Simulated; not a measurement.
Level of theory: DFT PBE, scalar-relativistic, plane waves, PAW. Settings: cutoff 420 eV, Γ-centred meshes spaced at most about 0.3 Å⁻¹, and about 0.25 Å⁻¹ or finer for metals (2π included), Gaussian smearing. Spin is collinear in cells that carry moments; the others ran without spin or lost their moments.

Energies over the elements count from the elements' standard structures at the same level (N₂ as a molecule), with no fitted energy shifts.

These are static total energies at zero pressure. Only the structures computed here compete, so a lower one can exist. Kohn–Sham gaps at this level usually fall short of measured ones.

A search for Sc2AlN3 gave 11 distinct relaxed structures. Coordination counts N atoms around Al and Sc (those within 1.25 times the shortest such distance or 1.15 times the sum of covalent radii; a plus sign parts nearer from farther groups). Cells relaxed within their symmetry can be saddle points.

**Question.** Which structure of Sc2AlN3 came out lowest?

**Answer.** The one with Sc and Al ordered on rock salt sites, space group P-3m1 (No. 164), reached from: Li3PrBi2 type (P-3m1). It has a = 3.102 Å, c = 7.544 Å, 10.5 Å³/atom, a gap of 0.42 eV on the mesh. Sc has 6 N at 2.22–2.23 Å, 3 Al at 3.04 Å and 9 Sc at 3.10–3.19 Å; Al is surrounded by 6 N at 2.12 Å and 6 Sc at 3.04 Å; N on a site of symmetry 3m is surrounded by 3 Al at 2.12 Å and 3 Sc at 2.22 Å; N on a site of symmetry -3m has 6 Sc at 2.23 Å. Its energy over the elements is −1.595 eV/atom. It lies below the elements, which doesn't yet make it stable against other compounds or structures. An observed structure of this formula, if there is one, may be missing.

```yaml
crystal:
  lattice:
    - [3.10213, 0.00000, 0.00000]
    - [-1.55107, 2.68652, 0.00000]
    - [0.00000, 0.00000, 7.54431]
  atoms:
    - { symbol: Sc, position: [0.33333, 0.66667, 0.32492] }
    - { symbol: Sc, position: [0.66667, 0.33333, 0.67508] }
    - { symbol: Al, position: [0.00000, 0.00000, 0.00000] }
    - { symbol: N, position: [0.33333, 0.66667, 0.84959] }
    - { symbol: N, position: [0.66667, 0.33333, 0.15041] }
    - { symbol: N, position: [0.00000, 0.00000, 0.50000] }
```

**Question.** How much higher is the Cmmm structure with 13.4 Å³/atom and coordination Sc 4+2, Al 2 (reached from: CeGa2Ni3 type (Cmmm))?

**Answer.** 0.97 eV/atom. It has no gap on its mesh. It has parallel moments up to 0.4 μB.

**Question.** How much higher is the Immm structure with 10.6 Å³/atom and coordination Sc 6, Al 6 (reached from: Sc and Al ordered on rock salt sites)?

**Answer.** 36 meV/atom. Its gap on the mesh is 0.53 eV.

Some structure types and database cells were kept out of the candidates from the start, so a known form may be missing.
